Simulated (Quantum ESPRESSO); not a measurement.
A run of Quantum ESPRESSO 7.5:

File pw.in:

```
&CONTROL
  calculation = 'scf'
  prefix = 'pwscf'
  outdir = './tmp'
  pseudo_dir = './pseudo'
  tprnfor = .true.
  tstress = .true.
  disk_io = 'low'
/
&SYSTEM
  ibrav = 0
  celldm(1) = 8
  nat = 2
  ntyp = 2
  ecutwfc = 52
  ecutrho = 312
  nbnd = 12
  occupations = 'smearing'
  smearing = 'gaussian'
  degauss = 0.01469973
/
&ELECTRONS
  conv_thr = 4d-10
  electron_maxstep = 120
  mixing_beta = 0.5
/
ATOMIC_SPECIES
B     10.8100 B.LDA_PW-JTH.UPF
Pt   195.0840 Pt.LDA_PW-JTH.UPF
CELL_PARAMETERS alat
 -0.3806190810944   0.3806190810944   0.5318696822180
  0.3806190810944  -0.3806190810944   0.5318696822180
  0.3806190810944   0.3806190810944  -0.5318696822180
ATOMIC_POSITIONS crystal
B      0.5000000000    0.5000000000    0.0000000000
Pt     0.0000000000    0.0000000000    0.0000000000
K_POINTS automatic
10 10 10 1 1 1
```

scf2.in

```
&CONTROL
  calculation = 'scf'
  prefix = 'pwscf'
  outdir = './tmp'
  pseudo_dir = './pseudo'
  tprnfor = .true.
  tstress = .true.
  disk_io = 'low'
/
&SYSTEM
  ibrav = 0
  celldm(1) = 8
  nat = 2
  ntyp = 2
  ecutwfc = 52
  ecutrho = 312
  nbnd = 12
  occupations = 'smearing'
  smearing = 'gaussian'
  degauss = 0.01469973
/
&ELECTRONS
  conv_thr = 1d-13
  electron_maxstep = 120
  mixing_beta = 0.5
  startingpot = 'file'
  startingwfc = 'file'
/
ATOMIC_SPECIES
B     10.8100 B.LDA_PW-JTH.UPF
Pt   195.0840 Pt.LDA_PW-JTH.UPF
CELL_PARAMETERS alat
 -0.3806190810944   0.3806190810944   0.5318696822180
  0.3806190810944  -0.3806190810944   0.5318696822180
  0.3806190810944   0.3806190810944  -0.5318696822180
ATOMIC_POSITIONS crystal
B      0.5000000000    0.5000000000    0.0000000000
Pt     0.0000000000    0.0000000000    0.0000000000
K_POINTS automatic
10 10 10 1 1 1
```

ph.in

```
phonons of BPt
&INPUTPH
  prefix = 'pwscf'
  outdir = './tmp'
  tr2_ph = 1d-18
  fildyn = 'dyn'
  niter_ph = 90
  alpha_mix(1) = 0.4
/
0.0000000000 0.0000000000 0.0000000000
```

dynmat.in

```
&INPUT
  fildyn = 'dyn'
  asr = 'crystal'
  filout = 'dynmat.disp'
  fileig = 'dynmat.eig'
/
```

relax_v0.99.in

```
&CONTROL
  calculation = 'relax'
  prefix = 'pwscf'
  outdir = './tmp'
  pseudo_dir = './pseudo'
  tprnfor = .true.
  tstress = .true.
  disk_io = 'low'
  nstep = 30
  forc_conv_thr = 0.0001
  etot_conv_thr = 1d-06
/
&SYSTEM
  ibrav = 0
  celldm(1) = 8
  nat = 2
  ntyp = 2
  ecutwfc = 52
  ecutrho = 312
  nbnd = 12
  occupations = 'smearing'
  smearing = 'gaussian'
  degauss = 0.01469973
/
&ELECTRONS
  conv_thr = 1d-13
  electron_maxstep = 120
  mixing_beta = 0.5
/
&IONS
  ion_dynamics = 'bfgs'
/
ATOMIC_SPECIES
B     10.8100 B.LDA_PW-JTH.UPF
Pt   195.0840 Pt.LDA_PW-JTH.UPF
CELL_PARAMETERS alat
 -0.3793460980821   0.3793460980821   0.5300908405689
  0.3793460980821  -0.3793460980821   0.5300908405689
  0.3793460980821   0.3793460980821  -0.5300908405689
ATOMIC_POSITIONS crystal
B      0.5000000000    0.5000000000    0.0000000000
Pt     0.0000000000    0.0000000000    0.0000000000
K_POINTS automatic
10 10 10 1 1 1
```

ph_v0.99.in

```
phonons at 0.99 of the volume
&INPUTPH
  prefix = 'pwscf'
  outdir = './tmp'
  tr2_ph = 1d-18
  fildyn = 'dyn_v0.99'
  niter_ph = 90
  alpha_mix(1) = 0.4
/
0.0000000000 0.0000000000 0.0000000000
```

relax_v1.01.in

```
&CONTROL
  calculation = 'relax'
  prefix = 'pwscf'
  outdir = './tmp'
  pseudo_dir = './pseudo'
  tprnfor = .true.
  tstress = .true.
  disk_io = 'low'
  nstep = 30
  forc_conv_thr = 0.0001
  etot_conv_thr = 1d-06
/
&SYSTEM
  ibrav = 0
  celldm(1) = 8
  nat = 2
  ntyp = 2
  ecutwfc = 52
  ecutrho = 312
  nbnd = 12
  occupations = 'smearing'
  smearing = 'gaussian'
  degauss = 0.01469973
/
&ELECTRONS
  conv_thr = 1d-13
  electron_maxstep = 120
  mixing_beta = 0.5
/
&IONS
  ion_dynamics = 'bfgs'
/
ATOMIC_SPECIES
B     10.8100 B.LDA_PW-JTH.UPF
Pt   195.0840 Pt.LDA_PW-JTH.UPF
CELL_PARAMETERS alat
 -0.3818836055981   0.3818836055981   0.5336367041026
  0.3818836055981  -0.3818836055981   0.5336367041026
  0.3818836055981   0.3818836055981  -0.5336367041026
ATOMIC_POSITIONS crystal
B      0.5000000000    0.5000000000    0.0000000000
Pt     0.0000000000    0.0000000000    0.0000000000
K_POINTS automatic
10 10 10 1 1 1
```

The input ph_v1.01.in:

```
phonons at 1.01 of the volume
&INPUTPH
  prefix = 'pwscf'
  outdir = './tmp'
  tr2_ph = 1d-18
  fildyn = 'dyn_v1.01'
  niter_ph = 90
  alpha_mix(1) = 0.4
/
0.0000000000 0.0000000000 0.0000000000
```

Potentials or basis: JTH 2.0 LDA.

Launch:

```sh
$ OMP_NUM_THREADS=1 pw.x -in pw.in > pw.out
$ OMP_NUM_THREADS=1 pw.x -in scf2.in > scf2.out
$ OMP_NUM_THREADS=1 ph.x -in ph.in > ph.out
$ OMP_NUM_THREADS=1 dynmat.x -in dynmat.in > dynmat.out
$ OMP_NUM_THREADS=1 pw.x -in relax_v0.99.in > relax_v0.99.out
$ OMP_NUM_THREADS=1 ph.x -in ph_v0.99.in > ph_v0.99.out
$ OMP_NUM_THREADS=1 pw.x -in relax_v1.01.in > relax_v1.01.out
$ OMP_NUM_THREADS=1 ph.x -in ph_v1.01.in > ph_v1.01.out
```

Hardware: 1 thread of Arm Neoverse V1, with other jobs on the host.

Q: Estimate the wall time of this run.

A: It took 16 min on 1 thread of Arm Neoverse V1, on a shared host, peak memory 0.1 GiB. Counts: scf iterations 44, k pools 1, bands 12, k points 99, g dense 14655.
